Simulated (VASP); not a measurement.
# CsH in VASP: one cell, several levels of theory

Zincblende CsH, under -2.3 % strain along [111] alone is computed at one geometry. Runs: PBE, r2SCAN. The results are then set beside those of the unnamed code for the same cell. This is a trial cell built on a prototype, not taken from a measured structure, and it needn't be the compound's ground state.

The runs shown are made with VASP 6.6.1. PAW datasets, plane waves. The structure was generated, not taken from experiment, and needn't be the ground state; spin polarisation is off.

## 1. The system as given

The cell comes from an earlier relaxation with r2SCAN in another program, then strained, with the atoms relaxed again.

Space group R3m (No. 160), trigonal; a = 4.943 Å, c = 11.830 Å in the conventional setting, 41.72 Å³ an atom. Near Cs stand 4 H at 2.99–3.01 Å; near H stand 4 Cs at 2.99–3.01 Å.

As a file:

```
CELL_PARAMETERS angstrom
-0.05336 3.44181 3.44181
3.44181 -0.05336 3.44181
3.44181 3.44181 -0.05336
ATOMIC_POSITIONS crystal
Cs 0.99848 0.99848 0.99848
H 0.25152 0.25152 0.25152
```

## 2. PBE

Contents of INCAR:

```
ENCUT = 520.000000
SIGMA = 0.020000
EDIFF = 1.00e-07
GGA = PE
PREC = Accurate
IBRION = -1
ISIF = 2
ISMEAR = -1
NBANDS = 12
NELM = 120
NSW = 0
LASPH = .TRUE.
LCHARG = .FALSE.
LWAVE = .FALSE.
LREAL = .FALSE.
```

Contents of KPOINTS:

```
KPOINTS created by Atomic Simulation Environment
0
Gamma
6 6 6
0 0 0
```

Contents of KPOINTS_OPT:

```
special points
6
Reciprocal
0.0000000000 0.0000000000 0.0000000000 1
-0.5000000000 -0.5000000000 0.0000000000 1
-0.3750000000 -0.3750000000 0.2500000000 1
-0.3750000000 0.0000000000 0.3750000000 1
0.0000000000 0.0000000000 0.5000000000 1
-0.5000000000 -0.2500000000 0.2500000000 1
```

Contents of POSCAR:

```
Cs H
 1.0000000000000000
    -0.0533596659000000    3.4418149541999998    3.4418149541999998
     3.4418149541999998   -0.0533596659000000    3.4418149541999998
     3.4418149541999998    3.4418149541999998   -0.0533596659000000
 Cs  H
   1   1
Cartesian
 -0.0103699517985248 -0.0103699517985248 -0.0103699517985248
  1.7179375124235250  1.7179375124235250  1.7179375124235248
```

The run uses the recommended PBE PAW datasets (10 valence electrons a neutral cell).

Run with:

```console
$ mpirun -np 1 vasp_std
```

Printed to the terminal (iteration lines stand in OSZICAR):

```text
POSCAR found type information on POSCAR CsH
 POSCAR found :  2 types and       2 ions
 LDA part: xc-table for (Slater+PW92), standard interpolation
 POSCAR, INCAR and KPOINTS ok, starting setup
 FFT: planning ... GRIDC
 FFT: planning ... GRID_SOFT
 FFT: planning ... GRID
 WAVECAR not read
 entering main loop
 Start KPOINTS_OPT (optional k-point list driver)
k-point batch [1-6\6]
```

OSZICAR:

```text
N       E                     dE             d eps       ncg     rms          rms(c)
DAV:   1     0.476035688362E+02    0.47604E+02   -0.37843E+03   768   0.654E+02
DAV:   2    -0.110139935309E+01   -0.48705E+02   -0.46272E+02  1004   0.105E+02
DAV:   3    -0.539945348107E+01   -0.42981E+01   -0.42932E+01   972   0.370E+01
DAV:   4    -0.544280640595E+01   -0.43353E-01   -0.43350E-01   884   0.425E+00
DAV:   5    -0.544303230944E+01   -0.22590E-03   -0.22590E-03   996   0.306E-01    0.407E+00
DAV:   6    -0.458150119451E+01    0.86153E+00   -0.63050E-01   856   0.299E+00    0.174E+00
DAV:   7    -0.440339479019E+01    0.17811E+00   -0.93797E-01   856   0.297E+00    0.835E-01
DAV:   8    -0.446449146269E+01   -0.61097E-01   -0.17619E-01   832   0.146E+00    0.714E-01
DAV:   9    -0.444134510492E+01    0.23146E-01   -0.70834E-02   916   0.958E-01    0.846E-02
DAV:  10    -0.444263780088E+01   -0.12927E-02   -0.95145E-03   832   0.329E-01    0.141E-01
DAV:  11    -0.444201635305E+01    0.62145E-03   -0.17928E-03   860   0.157E-01    0.212E-02
DAV:  12    -0.444202617781E+01   -0.98248E-05   -0.28190E-04   904   0.715E-02    0.493E-03
DAV:  13    -0.444202841647E+01   -0.22387E-05   -0.74681E-06   864   0.130E-02    0.152E-03
DAV:  14    -0.444202898141E+01   -0.56494E-06   -0.98315E-07   912   0.459E-03    0.675E-04
DAV:  15    -0.444202906051E+01   -0.79098E-07   -0.11034E-07   836   0.157E-03
   1 F= -.44420291E+01 E0= -.44420291E+01  d E =-.361377E-10
       N       E                     dE             ncg
DAV:   1     0.392246992278E+03   -0.16816E+04      144
DAV:   2     0.113285919688E+03   -0.27896E+03      176
DAV:   3     0.869713328114E+02   -0.26315E+02      184
DAV:   4     0.866628756694E+02   -0.30846E+00      176
DAV:   5     0.866613283959E+02   -0.15473E-02      184
DAV:   6     0.866613191180E+02   -0.92779E-05      196
DAV:   7     0.866613190571E+02   -0.60953E-07      188
```

The lines after F= are the extra pass for the points of KPOINTS_OPT, at fixed density; their E is not a total energy.

From OUTCAR:

```text
k-points           NKPTS =     32   k-points in BZ     NKDIM =     32   number of bands    NBANDS=     12

   NELECT =      10.0000    total number of electrons

   dimension x,y,z NGX =    36 NGY =   36 NGZ =   36
   dimension x,y,z NGXF=    72 NGYF=   72 NGZF=   72

  energy-cutoff  :      520.00
  volume of cell :       83.44
      direct lattice vectors                 reciprocal lattice vectors
    -0.053359666  3.441814954  3.441814954    -0.141936795  0.144171943  0.144171943
     3.441814954 -0.053359666  3.441814954     0.144171943 -0.141936795  0.144171943
     3.441814954  3.441814954 -0.053359666     0.144171943  0.144171943 -0.141936795

 k-points in reciprocal lattice and weights: KPOINTS created by Atomic Simulation Env
   0.00000000  0.00000000  0.00000000       0.005
   0.16666667  0.00000000  0.00000000       0.028
   0.33333333  0.00000000  0.00000000       0.028
   0.50000000  0.00000000  0.00000000       0.014
   0.16666667  0.16666667  0.00000000       0.028
   0.33333333  0.16666667  0.00000000       0.056
   0.50000000  0.16666667 -0.00000000       0.056
  -0.33333333  0.16666667  0.00000000       0.056
[... 24 more k-points ...]

 E-fermi :  -0.5124

 k-point     1 :       0.0000    0.0000    0.0000
  band No.  band energies     occupation
      1     -22.0325      2.00000
      2      -8.6983      2.00000
      3      -8.6983      2.00000
      4      -8.6921      2.00000
      5      -2.0127      2.00000
      6       3.3190      0.00000
      7       4.1104      0.00000
      8       4.1104      0.00000
      9       4.2797      0.00000
     10       5.7564      0.00000
     11       5.7564      0.00000
     12       9.1208      0.00000

 k-point     2 :       0.1667    0.0000    0.0000
  band No.  band energies     occupation
      1     -22.0256      2.00000
      2      -8.8106      2.00000
      3      -8.7097      2.00000
      4      -8.7061      2.00000
      5      -1.7724      2.00000
      6       2.6376      0.00000
      7       4.2517      0.00000
      8       4.4104      0.00000
      9       5.1576      0.00000
     10       5.5369      0.00000
     11       5.5760      0.00000
     12       8.3174      0.00000

 k-point     3 :       0.3333    0.0000    0.0000
  band No.  band energies     occupation
      1     -22.0118      2.00000
      2      -9.0203      2.00000
      3      -8.7322      2.00000
      4      -8.7322      2.00000
      5      -1.3710      2.00000
      6       2.4666      0.00000
      7       4.1857      0.00000
      8       4.3302      0.00000
      9       5.6679      0.00000
     10       5.9622      0.00000
     11       6.0624      0.00000
     12       8.2135      0.00000

 k-point     4 :       0.5000    0.0000    0.0000
  band No.  band energies     occupation
      1     -22.0049      2.00000
      2      -9.1182      2.00000
      3      -8.7450      2.00000
      4      -8.7433      2.00000
      5      -1.2274      2.00000
      6       2.7146      0.00000
      7       4.0479      0.00000
      8       4.1883      0.00000
      9       5.5323      0.00000
     10       6.7327      0.00000
     11       6.8431      0.00000
     12       7.4754      0.00000

 k-point     5 :       0.1667    0.1667    0.0000
  band No.  band energies     occupation
      1     -22.0230      2.00000
      2      -8.8120      2.00000
      3      -8.7344      2.00000
      4      -8.7283      2.00000
      5      -1.6894      2.00000
      6       2.4671      0.00000
      7       4.4242      0.00000
      8       4.5177      0.00000
      9       4.7190      0.00000
     10       5.6224      0.00000
     11       5.9760      0.00000
     12       9.1051      0.00000

 k-point     6 :       0.3333    0.1667    0.0000
  band No.  band energies     occupation
      1     -22.0114      2.00000
      2      -8.9681      2.00000
      3      -8.7661      2.00000
      4      -8.7576      2.00000
      5      -1.3393      2.00000
      6       2.2717      0.00000
      7       3.8997      0.00000
      8       4.6787      0.00000
      9       5.2216      0.00000
     10       6.3539      0.00000
     11       6.5307      0.00000
     12       8.5337      0.00000

 k-point     7 :       0.5000    0.1667   -0.0000
  band No.  band energies     occupation
      1     -22.0023      2.00000
      2      -9.0797      2.00000
      3      -8.8105      2.00000
      4      -8.7657      2.00000
      5      -1.1266      2.00000
      6       2.6450      0.00000
      7       3.4746      0.00000
      8       4.5053      0.00000
      9       6.1055      0.00000
     10       6.7313      0.00000
     11       6.8716      0.00000
     12       7.3858      0.00000

 k-point     8 :      -0.3333    0.1667    0.0000
  band No.  band energies     occupation
      1     -22.0049      2.00000
      2      -9.0426      2.00000
      3      -8.8259      2.00000
      4      -8.7448      2.00000
      5      -1.1729      2.00000
      6       2.6256      0.00000
      7       3.5204      0.00000
      8       4.5178      0.00000
      9       5.8003      0.00000
     10       6.4738      0.00000
     11       6.9571      0.00000
     12       7.5151      0.00000

 k-point     9 :      -0.1667    0.1667    0.0000
  band No.  band energies     occupation
      1     -22.0166      2.00000
      2      -8.9086      2.00000
      3      -8.7773      2.00000
      4      -8.7155      2.00000
      5      -1.4759      2.00000
      6       2.3961      0.00000
      7       4.0321      0.00000
      8       4.7069      0.00000
      9       4.9947      0.00000
     10       5.8874      0.00000
     11       6.3604      0.00000
     12       8.5566      0.00000

 k-point    10 :       0.3333    0.3333    0.0000
  band No.  band energies     occupation
      1     -22.0041      2.00000
      2      -9.0182      2.00000
      3      -8.8053      2.00000
      4      -8.7950      2.00000
      5      -1.1539      2.00000
      6       2.0192      0.00000
      7       3.5915      0.00000
      8       5.3637      0.00000
      9       5.4485      0.00000
     10       6.5172      0.00000
     11       7.4674      0.00000
     12       9.0052      0.00000

 k-point    11 :       0.5000    0.3333    0.0000
  band No.  band energies     occupation
      1     -21.9972      2.00000
      2      -9.0674      2.00000
      3      -8.8671      2.00000
      4      -8.8073      2.00000
      5      -0.9999      2.00000
      6       2.1853      0.00000
      7       3.3733      0.00000
      8       5.4927      0.00000
      9       5.9181      0.00000
     10       6.9334      0.00000
     11       7.3415      0.00000
     12       8.2488      0.00000

 k-point    12 :      -0.3333    0.3333    0.0000
  band No.  band energies     occupation
      1     -21.9976      2.00000
      2      -9.0090      2.00000
      3      -8.9516      2.00000
      4      -8.7825      2.00000
      5      -0.9887      2.00000
      6       2.7228      0.00000
      7       3.1217      0.00000
      8       5.0760      0.00000
      9       5.6508      0.00000
     10       6.1385      0.00000
     11       7.7729      0.00000
     12       8.5059      0.00000

 k-point    13 :       0.5000    0.5000    0.0000
  band No.  band energies     occupation
      1     -21.9946      2.00000
      2      -9.1108      2.00000
      3      -8.8400      2.00000
      4      -8.8278      2.00000
      5      -0.9747      2.00000
      6       1.9249      0.00000
      7       3.4439      0.00000
      8       6.7000      0.00000
      9       6.8164      0.00000
     10       6.8673      0.00000
     11       7.1733      0.00000
     12       7.1845      0.00000

 k-point    14 :       0.1667    0.1667    0.1667
  band No.  band energies     occupation
      1     -22.0247      2.00000
      2      -8.8110      2.00000
      3      -8.7129      2.00000
      4      -8.7129      2.00000
      5      -1.7671      2.00000
      6       2.6602      0.00000
      7       4.2867      0.00000
      8       4.2867      0.00000
      9       5.2782      0.00000
     10       5.4947      0.00000
     11       5.4947      0.00000
     12       8.3615      0.00000

 k-point    15 :       0.3333    0.1667    0.1667
  band No.  band energies     occupation
      1     -22.0152      2.00000
      2      -8.9228      2.00000
      3      -8.7738      2.00000
      4      -8.7191      2.00000
      5      -1.4711      2.00000
      6       2.3975      0.00000
      7       4.0910      0.00000
      8       4.6169      0.00000
      9       4.9087      0.00000
     10       5.9050      0.00000
     11       6.4026      0.00000
     12       8.5926      0.00000

[... the tables of k-points 16 to 32 left out ...]

  Total        0.0926645      0.0926645      0.0926645      0.0223487      0.0223487      0.0223487
  in kB        1.7792969      1.7792969      1.7792969      0.4291283      0.4291283      0.4291283
  external PRESSURE =       1.7792969 kB  Pullay stress =       0.0000000 kB

 POSITION                                       TOTAL-FORCE (eV/Angst)
 -----------------------------------------------------------------------------------
      6.81990      6.81990      6.81990        -0.000729     -0.000729     -0.000729
      1.71794      1.71794      1.71794         0.000729      0.000729      0.000729
 -----------------------------------------------------------------------------------
    total drift:                               -0.000044     -0.000044     -0.000044

  FREE ENERGIE OF THE ION-ELECTRON SYSTEM (eV)
  ---------------------------------------------------
  free  energy   TOTEN  =        -4.4420290605 eV

  energy  without entropy=       -4.4420290605  energy(sigma->0) =       -4.44202906
```

Hardware: 1 MPI rank of Intel Xeon Platinum 8488C, shared host.

The levels at the points of KPOINTS_OPT are read from vasprun.xml.

Near the gap, in eV above the top of the last filled band v; c is the band after it:

```csv
point,v−1,v,c,c+1
Γ,-7.76,-1.08,4.25,5.04
X,-7.90,-0.05,2.85,4.37
U,-7.88,-0.03,3.37,4.25
K,-7.87,-0.03,3.35,4.23
L,-7.81,-0.30,3.64,4.98
W,-7.91,0.00,3.54,4.29
```

The PBE gap is 2.85 eV and indirect (W to X), with 2.90 eV as the least direct one. Pressure: 0.18 GPa; the forces vanish within 0.01 eV/Å.

(Continued in part 2 of 2.)

Wall times with 2 atoms in the input: PBE single point, 32 s; r2SCAN single point, 92 s. They ran on one MPI rank of Intel Xeon Platinum 8488C. Each time covers all that its run computed. The machines were shared with other jobs, which can slow a run.
